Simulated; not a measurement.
Fe$_{2}$Ni$_{4}$SeS$_{7}$: input and output of an SCF run

We look at Fe$_{2}$Ni$_{4}$SeS$_{7}$: a small cell with a point defect and displaced atoms (not relaxed), with 14 atoms per cell.

Theory: DFT, LDA, PAW, plane waves, scalar-relativistic.

The input:

```yaml
crystal:
  lattice:
    - [-0.060205, 4.724957, 4.820587]
    - [4.593598, 0.081833, 4.678548]
    - [4.599669, 4.588988, 0.075763]
  atoms:
    - { symbol: Fe, position: [0.105805, 0.127991, 0.134236] }
    - { symbol: Fe, position: [0.878612, 0.883852, 0.860542] }
    - { symbol: Ni, position: [0.527379, 0.482496, 0.492541] }
    - { symbol: Ni, position: [0.036016, 0.504348, 0.431087] }
    - { symbol: Ni, position: [0.500797, 0.516175, 0.020786] }
    - { symbol: Ni, position: [0.493276, 0.982925, 0.535562] }
    - { symbol: Se, position: [0.251302, 0.267201, 0.256688] }
    - { symbol: S, position: [0.290634, 0.756903, 0.699879] }
    - { symbol: S, position: [0.204577, 0.243607, 0.774717] }
    - { symbol: S, position: [0.761227, 0.297532, 0.687336] }
    - { symbol: S, position: [0.70041, 0.289798, 0.211438] }
    - { symbol: S, position: [0.71953, 0.753125, 0.752044] }
    - { symbol: S, position: [0.297413, 0.718098, 0.230182] }
    - { symbol: S, position: [0.716768, 0.773731, 0.26615] }
hamiltonian:
  xc: lda
  pseudopotentials: { kind: paw }
basis:
  ecutwfc: 420
kpoints:
  mp_grid: { grid: [2, 3, 3] }
scf:
  occupations: { method: fermi_dirac, width: 0.05 }
  lower_state_search: "off"
  algorithm: density_mixing
  max_iter: 80
  mixing: { algorithm: anderson, ndim: 8, beta: 0.5, preconditioner: none }
output:
  forces: true
  stress: true
```

Launched as:
```sh
dft run input.yaml --threads 2 --pin off --max-ram 5120MiB --backend cpu --events-out ev --progress --plain --runs-dir out
```

Output (shortened):

```
Pseudopotentials: kind: paw
Pseudopotential: Fe, paw, valence charge 16, recommended cutoff 420 eV (normal), Fe.paw
Pseudopotential: Ni, paw, valence charge 18, recommended cutoff 420 eV (normal), Ni.paw
Pseudopotential: Se, paw, valence charge 16, recommended cutoff 420 eV (normal), Se.paw
Pseudopotential: S, paw, valence charge 6, recommended cutoff 420 eV (normal), S.paw
Functional definition: SPW92
Crystal: 14 atoms, lattice volume = 201.131 Å³
Basis set: ecut = 420 eV, 3923 PW (Γ)
Bands: 95, of which v1, the nominal top of the filled ones, is band 81 counted from 1 (80 counted from 0)
Symmetry: 1 space group operations
Space group: P1 (ITA 1), of the structure as read, at distance tolerance 5.9e-5 Å
k-points: 10 of 18 (time reversal used)
Non-local potential: Fe, projectors of the file, l = 0: 3, l = 1: 2, l = 2: 3, l = 3: 1
Non-local potential: Ni, projectors of the file, l = 0: 3, l = 1: 2, l = 2: 3, l = 3: 1
Non-local potential: Se, projectors of the file, l = 0: 2, l = 1: 2, l = 2: 3, l = 3: 1
Non-local potential: S, projectors of the file, l = 0: 2, l = 1: 2, l = 2: 2
PAW frozen core: Fe, regenerated for the run's functional, and the local potential with it (the file was generated under x = pbe(κ = 0.804, μ = 0.2195149727645171), c = pbe(β = 0.06672455060314922))
PAW frozen core: Ni, regenerated for the run's functional, and the local potential with it (the file was generated under x = pbe(κ = 0.804, μ = 0.2195149727645171), c = pbe(β = 0.06672455060314922))
PAW frozen core: Se, regenerated for the run's functional, and the local potential with it (the file was generated under x = pbe(κ = 0.804, μ = 0.2195149727645171), c = pbe(β = 0.06672455060314922))
PAW frozen core: S, regenerated for the run's functional, and the local potential with it (the file was generated under x = pbe(κ = 0.804, μ = 0.2195149727645171), c = pbe(β = 0.06672455060314922))
Initial density: superposition of atomic densities (neutral atoms: chi_scale 0, normalization atom), corrected by the library's trained network
Initial wavefunctions: pseudopotential atomic-orbital guess
Functional: x = slater, c = lda
SCF iter   1: F=—  HF=-43404.798195 eV  |F-HF|=—  |Δ(HF+E_count)|=         —  Δρ=1.26e-2  dr2=1.94e-1  ethr=1.77e-3  ⟨swp⟩=6.4  Hψ=3627  notcnv=0  defer=3
SCF iter   2: F=—  HF=-43405.094157 eV  |F-HF|=—  |Δ(HF+E_count)|=   2.96e-1  Δρ=6.20e-2  dr2=9.90e0  ethr=1.20e-4  ⟨swp⟩=3.0  Hψ=2118  notcnv=0  defer=24  κ⁻¹=1.0e0(r=1)
SCF iter   3: F=—  HF=-43404.832514 eV  |F-HF|=—  |Δ(HF+E_count)|=   2.62e-1  Δρ=2.77e-2  dr2=1.88e0  ethr=1.20e-4  ⟨swp⟩=3.0  Hψ=1903  notcnv=0  defer=24  κ⁻¹=5.2e-2(r=2)
SCF iter   4: F=—  HF=-43404.798925 eV  |F-HF|=—  |Δ(HF+E_count)|=   3.36e-2  Δρ=2.17e-2  dr2=1.11e0  ethr=1.20e-4  ⟨swp⟩=2.9  Hψ=1539  notcnv=0  defer=24  κ⁻¹=2.4e-2(r=3)
SCF iter   5: F=—  HF=-43404.797139 eV  |F-HF|=—  |Δ(HF+E_count)|=   1.79e-3  Δρ=2.35e-2  dr2=1.37e0  ethr=1.20e-4  ⟨swp⟩=2.1  Hψ=1217  notcnv=0  defer=24  κ⁻¹=1.1e-2(r=4)
SCF iter   6: F=—  HF=-43404.759645 eV  |F-HF|=—  |Δ(HF+E_count)|=   3.75e-2  Δρ=7.70e-3  dr2=9.86e-2  ethr=1.20e-4  ⟨swp⟩=2.0  Hψ=1211  notcnv=0  defer=24  κ⁻¹=7.4e-3(r=5)
SCF iter   7: F=—  HF=-43404.756120 eV  |F-HF|=—  |Δ(HF+E_count)|=   3.53e-3  Δρ=4.88e-3  dr2=5.04e-2  ethr=6.09e-5  ⟨swp⟩=2.0  Hψ=1273  notcnv=0  defer=23  κ⁻¹=4.0e-3(r=6)
SCF iter   8: F=—  HF=-43404.754194 eV  |F-HF|=—  |Δ(HF+E_count)|=   1.93e-3  Δρ=3.70e-3  dr2=2.53e-2  ethr=3.11e-5  ⟨swp⟩=2.0  Hψ=1230  notcnv=0  defer=23  κ⁻¹=2.9e-3(r=7)
SCF iter   9: F=—  HF=-43404.752342 eV  |F-HF|=—  |Δ(HF+E_count)|=   1.85e-3  Δρ=9.62e-4  dr2=1.39e-3  ethr=1.56e-5  ⟨swp⟩=2.0  Hψ=1121  notcnv=0  defer=23  κ⁻¹=8.6e-4(r=7)
SCF iter  10: F=—  HF=-43404.752299 eV  |F-HF|=—  |Δ(HF+E_count)|=   4.27e-5  Δρ=8.09e-4  dr2=1.34e-3  ethr=8.60e-7  ⟨swp⟩=2.0  Hψ=1279  notcnv=0  defer=23  κ⁻¹=7.2e-4(r=7)
[... 6 iterations left out ...]
SCF iter  17: F=—  HF=-43404.752156 eV  |F-HF|=—  |Δ(HF+E_count)|=   6.05e-5  Δρ=9.01e-5  dr2=1.34e-5  ethr=1.70e-8  ⟨swp⟩=2.0  Hψ=1077  notcnv=0  defer=23  κ⁻¹=4.7e-3(r=7)
SCF iter  18: F=—  HF=-43404.752164 eV  |F-HF|=—  |Δ(HF+E_count)|=   8.88e-6  Δρ=2.60e-4  dr2=1.21e-4  ethr=8.27e-9  ⟨swp⟩=2.0  Hψ=1719  notcnv=0  defer=23  κ⁻¹=1.3e-3(r=7)
SCF iter  19: F=—  HF=-43404.752155 eV  |F-HF|=—  |Δ(HF+E_count)|=   9.63e-6  Δρ=2.65e-5  dr2=1.22e-6  ethr=8.27e-9  ⟨swp⟩=2.0  Hψ=1649  notcnv=0  defer=23  κ⁻¹=5.0e-4(r=7)
SCF iter  20: F=—  HF=-43404.752155 eV  |F-HF|=—  |Δ(HF+E_count)|=   4.23e-7  Δρ=6.95e-5  dr2=9.00e-6  ethr=7.50e-10  ⟨swp⟩=2.0  Hψ=1287  notcnv=0  defer=23  κ⁻¹=1.3e-4(r=7)
SCF iter  21: F=—  HF=-43404.752155 eV  |F-HF|=—  |Δ(HF+E_count)|=   3.27e-7  Δρ=5.04e-5  dr2=6.41e-6  ethr=7.50e-10  ⟨swp⟩=2.0  Hψ=1243  notcnv=0  defer=23  κ⁻¹=1.4e-4(r=7)
SCF iter  22: F=—  HF=-43404.752155 eV  |F-HF|=—  |Δ(HF+E_count)|=   8.10e-8  Δρ=3.43e-5  dr2=2.92e-6  ethr=7.50e-10  ⟨swp⟩=2.0  Hψ=1017  notcnv=0  defer=23  κ⁻¹=1.5e-3(r=7)
SCF iter  23: F=—  HF=-43404.752155 eV  |F-HF|=—  |Δ(HF+E_count)|=   9.45e-8  Δρ=1.92e-5  dr2=9.08e-7  ethr=7.50e-10  ⟨swp⟩=1.1  Hψ=928  notcnv=0  defer=23  κ⁻¹=3.4e-3(r=7)
SCF iter  24: F=—  HF=-43404.752155 eV  |F-HF|=—  |Δ(HF+E_count)|=   1.93e-7  Δρ=4.83e-5  dr2=5.15e-6  ethr=5.60e-10  ⟨swp⟩=2.0  Hψ=1102  notcnv=0  defer=23  κ⁻¹=1.3e-3(r=7)
SCF iter  25: F=—  HF=-43404.752155 eV  |F-HF|=—  |Δ(HF+E_count)|=   1.78e-7  Δρ=1.76e-5  dr2=6.22e-7  ethr=5.60e-10  ⟨swp⟩=2.0  Hψ=1192  notcnv=0  defer=23  κ⁻¹=2.6e-3(r=7)
SCF iter  26: F=-43404.752155 eV  HF=-43404.752155 eV  |F-HF|=2.49e-8  |Δ(HF+E_count)|=   4.35e-8  Δρ=4.61e-6  dr2=2.98e-8  ethr=6.17e-11  ⟨swp⟩=3.0  Hψ=3542  notcnv=0
SCF 1 converged in 26 iterations: F = -43404.752155 eV  dr2 = 2.98e-8
  greatest PAW one-centre occupation: 1.002 electrons in one spin orbital (limit 2), on the Ni atom at site 3 (counted from 0), in its partial waves of l = 1
SCF converged after 26 iterations
Stability not checked: this state was not tested for a lower state beside it, because the mixer in use, unlike msr1, does not test its closes by its own steps (another_mixer; see scf.mixing.algorithm and scf.lower_state_search)
Free energy (F): -43404.752155 eV
Harris-Foulkes:  -43404.752155 eV  (|F-HF|=2.49e-8)
Internal energy: -43404.684910 eV  (E = F + TS)
E sigma→0 (E₀):  -43404.718532 eV
Entropy (-TS):   -0.067245 eV (-4.803 meV/atom)
Fermi energy:    12.013895 eV
--- Per-component energies (eV) ---
  E_band       = -2418.090418
  E_kinetic    = 2745.259856
  E_local      = -28385.782620  (includes V_loc(G=0)·N_el)
  E_nonlocal   = 2622.426028
  E_hartree    = 12299.291913
  E_xc         = -1363.440729
  E_vxc        = -1471.485349  (∫ρ·V_xc dr)
  E_paw        = -14674.381614  (= ΣΔE_a)
  E_vpaw       = -2527.120973  (= ΣTr[D̂ρ^β])
  E_aug_tail   = 0.002787  (compensation charges beyond the density's cutoff)
  E_ewald      = -16653.889827
  E_core_change = 5.829298  (= ΣΔE_core)
  E_smearing   = -0.067245  (= −TS)
  E_closure    = -0.000000  (closes the sum)
  Σ components = -43404.752155   (vs F -43404.752155, Δ=0.00e0)
--- Forces (eV/Å), atoms counted from 1 ---
  atom   1  Fe     0.75734408     0.53387626    -1.93255140
  atom   2  Fe    -0.14828836    -0.46133104     0.17916487
  atom   3  Ni     0.20540756    -2.87840015    -0.24858407
  atom   4  Ni     7.76114065    -0.37111560    -0.34459917
  atom   5  Ni    -4.71902196    -8.03599766     0.68700501
  atom   6  Ni     0.45320230    -1.88346545     1.87738645
  atom   7  Se    -6.88985309     0.11488221    -0.85308058
  atom   8  S      1.42029419    -0.19384624    -3.20789026
  atom   9  S     -1.90756190    -1.03572279     2.39313196
  atom  10  S     -0.43287844     2.96186587    -1.10643513
  atom  11  S     -0.93042722     9.79892660    -0.50987474
  atom  12  S      0.11173102     2.24430983     2.38193531
  atom  13  S      6.20323889    -0.59508324    -0.68199524
  atom  14  S     -1.88431313    -0.19885047     1.36639254
  max |Σ_I F_I| component: 4.81e-5 eV/Å
--- Stress (GPa, compression-positive) ---
       14.924350       0.534978      -0.113340
        0.534978      12.933735      -2.456488
       -0.113340      -2.456489      -0.497513
  P = ⅓ Tr σ = 9.1202 GPa (91.202 kbar)
```

Spin is off, though the compound may be magnetic. The mesh is coarse, so energy differences (and at times their sign) aren't converged.

The run took 34 s on 2 threads of Intel(R) Xeon(R) Processor @ 2.50GHz (Skylake/Cascade Lake), on a shared host, peak memory 0.62 GiB.
